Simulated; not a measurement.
The elements of this relaxed trial crystal are hidden behind letters.

```
lattice vectors (Å)
  -2.0268    2.0268    4.7265
   2.0268   -2.0268    4.7265
   2.0268    2.0268   -4.7265
fractional positions
X 0.5000 0.0000 0.5000
X 0.0000 0.5000 0.5000
Z 0.8008 0.8008 0.0000
Z 0.1992 0.1992 0.0000
Q 0.7500 0.2500 0.5000
Q 0.2500 0.7500 0.5000
Q 0.0000 0.0000 0.0000
```

All numbers below come from DFT PBE, scalar-relativistic, plane waves, PAW. The final run on the 7-atom cell used 420 eV, a Γ-centred 12×12×12 mesh, 0.10 eV smearing and no spin polarisation.

- Space group: I4/mmm (No. 139)
- Conventional cell: a = 4.054 Å, c = 9.453 Å
- Volume per atom: 11.09 Å³
- Density: 4.30 g/cm³
- Formation energy: −0.06 eV/atom
- Gap on the 12×12×12 mesh of the 7-atom cell: 0 eV (a metal)

Energies are uncorrected and count from the elements' standard states at the same level.

**Question.** X is an s-block element of period 2, Z is a p-block element of period 4 and Q is a p-block element of period 2. Which elements are they?

**Answer.** X = Li, Z = Ge, Q = N, so the formula is Li2Ge2N3. Density times volume gives a mean mass of 4.30 × 11.09/1.6605 = 28.7 u per atom, and this set has 28.7 u. Around Li lie 2 N at 2.03 Å and 2 N at 2.36 Å; Ge is surrounded by 1 N at 1.88 Å and 4 N at 2.08 Å; N on a site of symmetry -4m2 is surrounded by 4 Ge at 2.08 Å and 2 Li at 2.36 Å; 1 more site not described. Other sets within the hints have nearly the same mass, so mass alone doesn't settle it; this one was computed.

An odd number of electrons in the primitive cell allows no gap without spin; a larger cell or a magnetic state could open one. A later test with randomly moved atoms led to a structure 41 meV/atom lower, so this end is a saddle point or a shallow minimum. Another cell of the same search, in Imm2, lies 41 meV/atom lower, so this cell isn't the stable form at this level.

Timing: 3 of the runs behind this (PBE cell relaxation; inputs of 7 atoms) took 40 s to 3.1 min of wall time each, on one thread of Arm Neoverse V2. Launch command: `dft run input.yaml --threads 1 --pin off --max-ram 2560MiB --backend cpu --events-out ev --progress --plain --runs-dir out`. The hosts were shared, and the program was a development build.
